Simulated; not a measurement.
# LiCl: the band gap up the ladder of functionals

One table from this session's results is given with a row withheld; the runs are named, their logs left out.

Program: an electronic-structure code. PAW datasets, plane waves. Simulation only: spin-unpolarised, and no claim that this is the phase found in nature.

## The system as given

The cell was relaxed beforehand with r2SCAN.

The sheet's in-plane cell has a = 3.947 Å, b = 3.947 Å (γ = 120.0°), and its outermost atoms lie 0.00 Å apart along the normal. Around Li lie 3 Cl at 2.28 Å; around Cl lie 3 Li at 2.28 Å.

As a file:

```xyz
2
Lattice="3.9474 0.0000 0.0000 -1.9737 3.4185 0.0000 0.0000 0.0000 24.6000" Properties=species:S:1:pos:R:3 pbc="T T F"
Li    0.0000    2.2790    8.2000
Cl    1.9737    1.1395    8.2000
```
Periodic in the plane only; c spans the vacuum.

The first run:

Contents of input.yaml:

```yaml
crystal:
  lattice:
    - [3.9473921749, 0.0, 0.0]
    - [-1.9736960874, 3.4185419022, 0.0]
    - [0.0, 0.0, 24.6]
  atoms:
    - { symbol: Li, position: [0.3333333333, 0.6666666667, 0.3333333333] }
    - { symbol: Cl, position: [0.6666666667, 0.3333333333, 0.3333333333] }
  periodic: [true, true, false]
kpoints:
  mp_grid: { grid: [12, 12, 1] }
  band_path:
    path:
      - [0, 0, 0]
      - [0.5, 0, 0]
      - [0.3333333333333, 0.3333333333333, 0]
      - [0, 0, 0]
    npoints: 10
hamiltonian:
  xc: pbe
scf:
  occupations: { method: fermi_dirac, width: 0.02 }
  n_extra_bands: 4
output:
  forces: true
  stress: true
  eigenvalues: true
```

Run with:

```console
$ dft run input.yaml --threads 2 --pin off --max-ram 29491MiB --backend cpu --events-out ev --progress --plain --runs-dir out
```

Steps of the session up to this table: Band structure with PBE; r2SCAN at the same geometry; Single point with HSE06; Single point with PBE0; Single point with LDA; r2SCANh; LC-ωPBE at the same geometry.

One of the session's tables, all rows but one given; the rest of the session is left out.

```
  level  gap (eV)
    PBE         ?
 r2SCAN      6.80
  HSE06      7.19
   PBE0      7.90
    LDA      5.89
r2SCANh      7.44
LC-ωPBE     11.73
```

Q: Estimate the row for PBE from the others.

As computed: gap (eV): 5.96. In the column «gap (eV)» it lies between LDA (5.89) and r2SCAN (6.80).

Meshes: PBE 12×12×1, r2SCAN 12×12×1, HSE06 6×6×1, PBE0 6×6×1, LDA 12×12×1, r2SCANh 6×6×1, LC-ωPBE 6×6×1.

In words: The gap runs from 5.89 eV (LDA) to 11.73 eV (LC-ωPBE). Against HSE06, PBE is short by 1.23 eV, at 83 % of it, and r2SCAN 95 %. PBE0 lies 0.71 eV above HSE06, which differs from it by screening the long-range exchange.

Limits of these values: Warnings in the runs' records: stress exchange threshold loose, stress scf threshold loose.

Wall-clock times with 2 atoms in the input: LDA single point, 3.4 s on 2 threads; PBE band structure, 4.4 s on 2 threads; r2SCAN single point, 7.7 s on 2 threads; r2SCANh single point, 21 s on one NVIDIA H100 GPU, with 2 threads; LC-wPBE single point, 22 s on one NVIDIA H100 GPU, with 2 threads; PBE0 single point, 28 s on one NVIDIA H100 GPU, with 2 threads; HSE06 single point, 31 s on one NVIDIA H100 GPU, with 2 threads. They ran on 2 threads of AMD EPYC 7R13 (Zen 3), plus one NVIDIA H100 GPU for 4 of the runs. This isn't a like-for-like benchmark. The hosts were shared, so the times are rough. The program was a development build.
